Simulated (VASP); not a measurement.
# AlGaN2 (R3m) in VASP: settings compared

Aim: see how the results for AlGaN2 move with the level of theory and the settings. Levels: r2SCAN, PBE. Tasks: single point.

Program: VASP 6.6.1. These are calculated values, not measurements. Logs are shortened: lines on timing, memory, paths and dates and some standing lists are left out, and cuts for length are marked.

### Step 1. The cell of the first run

It takes space group R3m (No. 160, trigonal). Conventional cell: a = 3.135 Å, b = 3.135 Å, c = 15.807 Å, α = 90.00°, β = 90.00°, γ = 120.00°. Around Al (site symmetry 3m) lie 4 N at 1.92 Å. Ga (site symmetry 3m) is surrounded by 4 N at 1.95 to 2.00 Å. Around N (site symmetry 3m) lie 3 Al at 1.92 Å and 1 Ga at 2.00 Å. Around N (site symmetry 3m) lie 1 Al at 1.92 Å and 3 Ga at 1.95 Å.

The cell was built by a generator and needn't be a form met in nature.

### Step 2. Single point, r2SCAN (uniaxial_z strain +2.9%)

The input, POSCAR:

```
AlGaN2
1.0
    1.5677238935      0.9051258119      5.2691580437
   -1.5677238935      0.9051258119      5.2691580437
    0.0000000000     -1.8102516238      5.2691580437
Al Ga N
1 1 2
Direct
    0.9997323909     -0.0002676091     -0.0002676091
    0.4992463251      0.4992463251      0.4992463251
    0.3728488181      0.3728488181      0.3728488181
    0.8781724659      0.8781724659      0.8781724659
```

The input, INCAR.step1:

```
SYSTEM = AlGaN2
PREC     = Accurate       ! precision mode
ENCUT    = 520            ! plane-wave cutoff, eV
ISMEAR   = 0              ! smearing method
SIGMA    = 0.01           ! smearing width, eV
LREAL    = .False.        ! projectors in reciprocal space
LASPH    = .True.         ! aspherical terms in the spheres
NELM     = 100            ! most SCF steps
NBANDS   = 21             ! bands
GGA      = PE             ! functional
ALGO     = Normal         ! electronic algorithm
EDIFF    = 1E-4           ! SCF threshold, eV
LWAVE    = .True.         ! write WAVECAR
LCHARG   = .False.        ! write CHGCAR
```

The input, INCAR.step2:

```
SYSTEM = AlGaN2
PREC     = Accurate       ! precision mode
ENCUT    = 520            ! plane-wave cutoff, eV
EDIFF    = 1E-6           ! SCF threshold, eV
ISMEAR   = 0              ! smearing method
SIGMA    = 0.01           ! smearing width, eV
LREAL    = .False.        ! projectors in reciprocal space
LASPH    = .True.         ! aspherical terms in the spheres
NELM     = 100            ! most SCF steps
ALGO     = Normal         ! electronic algorithm
ISIF     = 2              ! what is computed and relaxed
LWAVE    = .False.        ! write WAVECAR
LCHARG   = .True.         ! write CHGCAR
METAGGA  = R2SCAN         ! meta-GGA
LMIXTAU  = .True.       
LELF     = .True.         ! ELF
LVHAR    = .True.       
NBANDS   = 21             ! bands
ISTART   = 1
```

The input, KPOINTS:

```
Automatic mesh
0
Gamma
  10 10 10
  0 0 0
```

Potentials or basis: VASP PAW PBE potentials, release 64 (Al, Ga_d, N).

Command:

```console
$ cat potpaw_PBE.64/Al/POTCAR potpaw_PBE.64/Ga_d/POTCAR potpaw_PBE.64/N/POTCAR > POTCAR
$ cp INCAR.step1 INCAR
$ mpirun -np 1 vasp_std > vasp.out
$ cp INCAR.step2 INCAR
$ mpirun -np 1 vasp_std > vasp.out
```

OUTCAR:

```text
SYSTEM = AlGaN2
   PREC = Accurate
   ENCUT = 520
   EDIFF = 1E-6
   ISMEAR = 0
   LREAL = .False.
   LASPH = .True.
   NELM = 100
   ISIF = 2
   METAGGA = R2SCAN
   ISTART = 1

 ion  position               nearest neighbor table
   1  1.000  1.000  1.000-   3 1.92   3 1.92   3 1.92   4 1.92
   2  0.499  0.499  0.499-   4 1.95   4 1.95   4 1.95   3 2.00
   3  0.373  0.373  0.373-   1 1.92   1 1.92   1 1.92   2 2.00
   4  0.878  0.878  0.878-   1 1.92   2 1.95   2 1.95   2 1.95

  LATTYP: Found a trigonal (rhomboedric) cell.
 ALAT       =     5.5714484141
 COS(alpha) =     0.8416445835

  Lattice vectors:

 A1 = (   1.5677238935,   0.9051258119,   5.2691580437)
 A2 = (  -1.5677238935,   0.9051258119,   5.2691580437)
 A3 = (   0.0000000000,  -1.8102516238,   5.2691580437)

Analysis of symmetry for initial positions (statically):
=====================================================================
 Subroutine PRICEL returns:
 Original cell was already a primitive cell.

 Routine SETGRP: Setting up the symmetry group for a
 trigonal (rhombohedral) supercell.

 Subroutine GETGRP returns: Found  6 space group operations
 (whereof  6 operations were pure point group operations)
 out of a pool of 12 trial point group operations.

The static configuration has the point symmetry C_3v.

Analysis of symmetry for dynamics (positions and initial velocities):
=====================================================================
 Subroutine PRICEL returns:
 Original cell was already a primitive cell.

 Routine SETGRP: Setting up the symmetry group for a
 trigonal (rhombohedral) supercell.

 Subroutine GETGRP returns: Found  6 space group operations
 (whereof  6 operations were pure point group operations)
 out of a pool of 12 trial point group operations.

The dynamic configuration has the point symmetry C_3v.

 Subroutine INISYM returns: Found  6 space group operations
 (whereof  6 operations are pure point group operations),
 and found     1 'primitive' translations

----------------------------------------------------------------------------------------

                                     Primitive cell

  volume of cell :      44.8612

  direct lattice vectors                    reciprocal lattice vectors
[... 88 lines left out ...]
   LASPH  =      T    aspherical Exc in radial PAW
   ENCUT  =  520.0 eV  38.22 Ry    6.18 a.u.  10.36 10.36 10.36*2*pi/ulx,y,z
   NELM   =    100;   NELMIN=  2; NELMDL=  0     # of ELM steps
   EDIFF  = 0.1E-05   stopping-criterion for ELM
   LREAL  =      F    real-space projection
   EDIFFG = 0.1E-04   stopping-criterion for IOM
   NSW    =      0    number of steps for IOM
   IBRION =     -1    ionic relax: 0-MD 1-quasi-New 2-CG
   NFREE  =      0    steps in history (QN), initial steepest desc. (CG)
   ISIF   =      2    stress and relaxation
   ISYM   =      2    0-nonsym 1-usesym 2-fastsym
   POTIM  = 0.5000    time-step for ionic-motion
   TEBEG  =    0.0;   TEEND  =   0.0 temperature during run
   PSTRESS=    0.0 pullay stress
   NELECT =      26.0000    total number of electrons
   NUPDOWN=      -1.0000    fix difference up-down
   EMIN   =  10.00;   EMAX   =-10.00  energy-range for DOS
   EFERMI =   0.00;   METHOD = LEGACY
   ISMEAR =     0;   SIGMA  =   0.01  broadening in eV -4-tet -1-fermi 0-gaus
   EFERMI_NEDOS =   21; number of points for ismear=-14 and -15
   IALGO  =     38    algorithm
   IMIX   =      4    mixing-type and parameters
     AMIX     =   0.40;   BMIX     =  1.00
     AMIX_MAG =   1.60;   BMIX_MAG =  1.00
  volume/ion in A,a.u.               =      11.22        75.68
  Fermi-wavevector in a.u.,A,eV,Ry     =   1.364925  2.579335 25.347948  1.863022
  Thomas-Fermi vector in A             =   2.491199
   LORBIT       =      0    0 simple, 1 ext, 2 COOP (PROOUT), +10 PAW based schemes
   METAGGA = R2SCAN    functional components
   LHFCALC =     F    Hartree Fock is set to
   AEXX    =    0.0000 exact exchange contribution
   IVDW    =     0    specifies the selected vdW correction
   LEPSILON=     F    determine dielectric tensor
   LRPA    =     F    only Hartree local field effects (RPA)
 non-spin polarized calculation
 Gauss-broadening in eV      SIGMA  =   0.01
  energy-cutoff  :      520.00
  volume of cell :       44.86
 maximum number of plane-waves:      1225
 NGX is ok and might be reduce to    42
   NGX = 21   NGY = 21   NGZ = 21

 number of electron      26.0000002 magnetization

 Free energy of the ion-electron system (eV)
  ---------------------------------------------------
  ext. energy  EPLUGINS =         0.00000000
  ---------------------------------------------------
  free energy    TOTEN  =       -41.01231029 eV

  energy without entropy =      -41.01231029  energy(sigma->0) =      -41.01231029

 E-fermi :   5.3851     XC(G=0): -11.9236

 val. band max:        5.3230506163   @ k =   0.0000   0.0000   0.0000
 cond. band min:       8.2235398488   @ k =   0.0000   0.0000   0.0000
 fundamental gap:      2.9004892325
 Fermi energy:         5.3851323807

 k-point     1 :       0.0000    0.0000    0.0000
  band No.  band energies     occupation
      1     -11.0004      2.00000
      2      -9.7517      2.00000
      3      -8.2923      2.00000
      4      -8.2923      2.00000
      5      -8.0048      2.00000
      6      -8.0048      2.00000
[... 565 lines left out ...]
     20      17.5662      0.00000
     21      19.1286      0.00000

 [... further k-points ...]

------------------------ aborting loop because EDIFF is reached ----------------------------------------

  FORCE on cell =-STRESS in cart. coord.  units (eV):
  Direction    XX          YY          ZZ          XY          YZ          ZX
  --------------------------------------------------------------------------------------
  -------------------------------------------------------------------------------------
  Total       -0.4981038     -0.4981038     -3.3341950      0.0000000      0.0000000     -0.0000000
  in kB      -17.7893239    -17.7893239   -119.0777394      0.0000000      0.0000000     -0.0000000
  external PRESSURE =     -51.5521291 kB  Pullay stress =       0.0000000 kB

 VOLUME and BASIS-vectors are now :
 -----------------------------------------------------------------------------
  energy-cutoff  :      520.00
  volume of cell :       44.86
      direct lattice vectors                 reciprocal lattice vectors
     1.567723893  0.905125812  5.269158044     0.318933712  0.184136464  0.063261214
    -1.567723893  0.905125812  5.269158044    -0.318933712  0.184136464  0.063261214
     0.000000000 -1.810251624  5.269158044     0.000000000 -0.368272928  0.063261214

 POSITION                                       TOTAL-FORCE (eV/Angst)
 -----------------------------------------------------------------------------------
      0.00000      0.00000     15.80324         0.000000     -0.000000     -0.004433
      0.00000      0.00000      7.89182         0.000000     -0.000000     -0.013545
      0.00000      0.00000      5.89380         0.000000      0.000000     -0.063657
      0.00000      0.00000     13.88169         0.000000     -0.000000      0.081635
 -----------------------------------------------------------------------------------
    total drift:                                0.000000     -0.000000      0.008193

  FREE ENERGIE OF THE ION-ELECTRON SYSTEM (eV)
  ---------------------------------------------------
  free  energy   TOTEN  =       -41.0123102862 eV

  energy  without entropy=      -41.0123102862  energy(sigma->0) =      -41.01231029
```

OUTCAR.step1:

```text
SYSTEM = AlGaN2
   PREC = Accurate
   ENCUT = 520
   ISMEAR = 0
   LREAL = .False.
   LASPH = .True.
[... 807 lines left out ...]
      0.00000      0.00000      7.89182         0.000000     -0.000000     -0.030000
      0.00000      0.00000      5.89380         0.000000     -0.000000     -0.071843
      0.00000      0.00000     13.88169         0.000000      0.000000      0.117299
 -----------------------------------------------------------------------------------
    total drift:                               -0.000000     -0.000000     -0.000822

  FREE ENERGIE OF THE ION-ELECTRON SYSTEM (eV)
  ---------------------------------------------------
  free  energy   TOTEN  =       -26.9508497691 eV

  energy  without entropy=      -26.9508497691  energy(sigma->0) =      -26.95084977
```

Run time: 11 min. Hardware: 1 thread of Intel Xeon Platinum 8559C (Emerald Rapids), shared host; peak memory 0.35 GiB.

Results:

* Free energy: -41.0123 eV
* Pressure: -5.2 GPa
* Largest force: 0.082 eV/Å
* Band gap on the k mesh: 2.90 eV, direct

Forces on the atoms (eV/Å):
```
Al   0.000  0.000 -0.004
Ga   0.000  0.000 -0.014
N    0.000  0.000 -0.064
N    0.000  0.000  0.082
```

Caveat: the PAW data sets were made with another functional, which shifts forces and pressure a little. A k mesh can miss the band edges.

### Step 3. Single point, PBE (uniaxial_z strain +2.9%)

The input, INCAR:

```
PREC = Accurate ; ENCUT = 520
EDIFF = 1E-6 ; ISMEAR = -1
SIGMA = 0.02 ; LREAL = F
LASPH = T ; NELM = 100
ALGO = Fast ; ISIF = 2
LWAVE = F ; LCHARG = F
GGA = PE ; NBANDS = 21
```

The input, KPOINTS:

```
regular mesh
0
Gamma
  10 10 10
```

POSCAR is that of step 2.

Potentials or basis: VASP PAW PBE potentials, release 64 (Al, Ga_d, N).

Command:

```console
$ cat potpaw_PBE.64/Al/POTCAR potpaw_PBE.64/Ga_d/POTCAR potpaw_PBE.64/N/POTCAR > POTCAR
$ mpirun -np 1 vasp_std > vasp.out
```

OUTCAR:

```text
PREC = Accurate
   ENCUT = 520
   EDIFF = 1E-6
   ISMEAR = -1
   LREAL = F
   LASPH = T
   NELM = 100
   ISIF = 2
   GGA = PE

 ion  position               nearest neighbor table
   1  1.000  1.000  1.000-   3 1.92   3 1.92   3 1.92   4 1.92
   2  0.499  0.499  0.499-   4 1.95   4 1.95   4 1.95   3 2.00
   3  0.373  0.373  0.373-   1 1.92   1 1.92   1 1.92   2 2.00
   4  0.878  0.878  0.878-   1 1.92   2 1.95   2 1.95   2 1.95

  LATTYP: Found a trigonal (rhomboedric) cell.
[... 776 lines left out ...]
  FORCE on cell =-STRESS in cart. coord.  units (eV):
  Direction    XX          YY          ZZ          XY          YZ          ZX
  --------------------------------------------------------------------------------------
  -------------------------------------------------------------------------------------
  Total        0.8507381      0.8507381     -1.8341228      0.0000000      0.0000000      0.0000000
  in kB       30.3833376     30.3833376    -65.5040254      0.0000000      0.0000000      0.0000000
  external PRESSURE =      -1.5791168 kB  Pullay stress =       0.0000000 kB

 VOLUME and BASIS-vectors are now :
 -----------------------------------------------------------------------------
  energy-cutoff  :      520.00
  volume of cell :       44.86
      direct lattice vectors                 reciprocal lattice vectors
     1.567723893  0.905125812  5.269158044     0.318933712  0.184136464  0.063261214
    -1.567723893  0.905125812  5.269158044    -0.318933712  0.184136464  0.063261214
     0.000000000 -1.810251624  5.269158044     0.000000000 -0.368272928  0.063261214

 POSITION                                       TOTAL-FORCE (eV/Angst)
 -----------------------------------------------------------------------------------
      0.00000      0.00000     15.80324         0.000000      0.000000     -0.014984
      0.00000      0.00000      7.89182         0.000000      0.000000     -0.031481
      0.00000      0.00000      5.89380         0.000000      0.000000     -0.068390
      0.00000      0.00000     13.88169         0.000000     -0.000000      0.114855
 -----------------------------------------------------------------------------------
    total drift:                               -0.000000     -0.000000     -0.000391

  FREE ENERGIE OF THE ION-ELECTRON SYSTEM (eV)
  ---------------------------------------------------
  free  energy   TOTEN  =       -26.9508532938 eV

  energy  without entropy=      -26.9508532938  energy(sigma->0) =      -26.95085329
```

OSZICAR:

```text
N       E                     dE             d eps       ncg     rms          rms(c)
DAV:   1     0.191807100635E+03    0.19181E+03   -0.12305E+04  5190   0.178E+03
DAV:   2    -0.744801476346E+01   -0.19926E+03   -0.18604E+03  5385   0.439E+02
DAV:   3    -0.306294826468E+02   -0.23181E+02   -0.22895E+02  5806   0.114E+02
DAV:   4    -0.313179531123E+02   -0.68847E+00   -0.68729E+00  5763   0.215E+01
DAV:   5    -0.313341428549E+02   -0.16190E-01   -0.16187E-01  5979   0.312E+00    0.115E+01
RMM:   6    -0.268976896815E+02    0.44365E+01   -0.84522E+00  6919   0.165E+01    0.357E+00
RMM:   7    -0.269687921345E+02   -0.71102E-01   -0.13023E+00  7672   0.810E+00    0.261E+00
RMM:   8    -0.269602595799E+02    0.85326E-02   -0.10519E-01  7344   0.267E+00    0.572E-01
RMM:   9    -0.269507120760E+02    0.95475E-02   -0.32814E-02  8170   0.119E+00    0.230E-01
RMM:  10    -0.269509324485E+02   -0.22037E-03   -0.10840E-02  7507   0.566E-01    0.120E-01
RMM:  11    -0.269508477756E+02    0.84673E-04   -0.14927E-03  8052   0.328E-01    0.474E-02
RMM:  12    -0.269508479186E+02   -0.14303E-06   -0.25976E-04  7920   0.126E-01    0.825E-03
RMM:  13    -0.269508519573E+02   -0.40386E-05   -0.61527E-05  8354   0.595E-02    0.310E-03
RMM:  14    -0.269508530801E+02   -0.11229E-05   -0.13480E-05  7644   0.278E-02    0.207E-03
RMM:  15    -0.269508532938E+02   -0.21371E-06   -0.31379E-06  6125   0.159E-02
   1 F= -.26950853E+02 E0= -.26950853E+02  d E =-.246831E-12
```

stdout:

```text
POSCAR found type information on POSCAR AlGaN
 POSCAR found :  3 types and       4 ions
 scaLAPACK will be used
 LDA part: xc-table for (Slater+PW92), standard interpolation
 POSCAR, INCAR and KPOINTS ok, starting setup
 FFT: planning ... GRIDC
 FFT: planning ... GRID_SOFT
 FFT: planning ... GRID
 WAVECAR not read
 entering main loop
```

It took 4.4 min on 1 thread of Intel Xeon Platinum 8559C (Emerald Rapids), shared host; peak memory 0.33 GiB.

What came out:

```
Free energy            : -26.9509 eV
Pressure               : -0.2 GPa
Largest force          : 0.115 eV/Å
Band gap on the k mesh : 2.42 eV, direct
```

Forces in eV/Å, atoms in the order of the input:
```
Al   0.000  0.000 -0.015
Ga   0.000  0.000 -0.031
N    0.000  0.000 -0.068
N    0.000  0.000  0.115
```
